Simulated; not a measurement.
The calculation used an electronic-structure code, DFT PBE, scalar-relativistic, plane waves, PAW. All cells share a 420 eV cutoff and Γ-centred k meshes spaced at most about 0.3 Å⁻¹ (about 0.25 or finer for metals, 2π included). Collinear spin in cells that started with moments and kept them past the coarse steps, no spin elsewhere.

Temperature and zero-point effects are left out. All come from trial cells, and lower structures may exist.

Task: Order these relaxed structures of Hf2TaN3 by energy, lowest first, with the energy over the lowest of them.
A. Space group R-3m (No. 166), trigonal, a = 5.588 Å, c = 9.025 Å. Hf is surrounded by 3 N at 2.10 Å, 1 Ta at 2.85 Å, 3 Ta at 3.23 Å, 4 Hf at 3.24–3.32 Å and 6 N at 3.25 Å; around Ta lie 6 N at 2.21 Å, 2 Hf at 2.85 Å and 6 Hf at 3.23 Å; N is surrounded by 2 Hf at 2.10 Å and 2 Ta at 2.21 Å.
B. Space group P6/mmm (No. 191), hexagonal, a = 5.627 Å, c = 2.947 Å. Hf is surrounded by 6 N at 2.19 Å, 2 Hf at 2.95 Å, 3 Ta at 3.25 Å and 3 Hf at 3.25 Å; Ta is surrounded by 2 Ta at 2.95 Å, 12 N at 3.18 Å and 6 Hf at 3.25 Å; N has 4 Hf at 2.19 Å, 6 N at 2.81–2.95 Å and 4 Ta at 3.18 Å.
C. Space group P4mm (No. 99), tetragonal, a = 3.094 Å, c = 8.015 Å. Hf on its first site has 6 N at 2.20–2.32 Å, 4 Hf at 3.09 Å and 4 Ta at 3.19 Å; Hf on its second site has 4 N at 2.20 Å, 1 N at 2.35 Å, 4 Hf at 3.09 Å and 1 Ta at 3.15 Å; Ta has 4 N at 2.19 Å, 1 N at 2.52 Å, 4 Ta at 3.09 Å and 5 Hf at 3.15–3.19 Å; N on its first site has 5 Hf at 2.20–2.30 Å; 2 more sites not described.

Result: C (0 meV/atom), A (603 meV/atom), B (746 meV/atom). Forms: C P4mm, no spin; A R-3m, no spin; B P6/mmm, moments up to 0.9 μB. Counting N atoms around Hf and Ta (those within 1.25 times the shortest such distance or 1.15 times the sum of covalent radii, 1.27 where that leaves under three; a plus sign parts nearer from farther groups; the shortest distance is added where it exceeds 1.18 times the sum of covalent radii; a slash parts the counts of unlike sites): C has Hf 5/6, Ta 4+1; A has Hf 3, Ta 6; B has Hf 6, Ta 12 from 3.2 Å.

These runs have no spin–orbit coupling, which can matter for Hf and Ta. Another magnetic order may lie lower. Cells relaxed within their symmetry can be saddle points. Some candidate types were left out of the draw beforehand, so a known form may be missing.

Cost: 3 of the runs behind this (PBE cell relaxation; inputs of 6 atoms) took 95 s to 3.8 min of wall time each, on one thread of Intel Xeon 6975P-C (Granite Rapids). Launch command: `dft run input.yaml --threads 1 --pin off --max-ram 2560MiB --backend cpu --events-out ev --progress --plain --runs-dir out`. The hosts were shared, and the program was a development build.
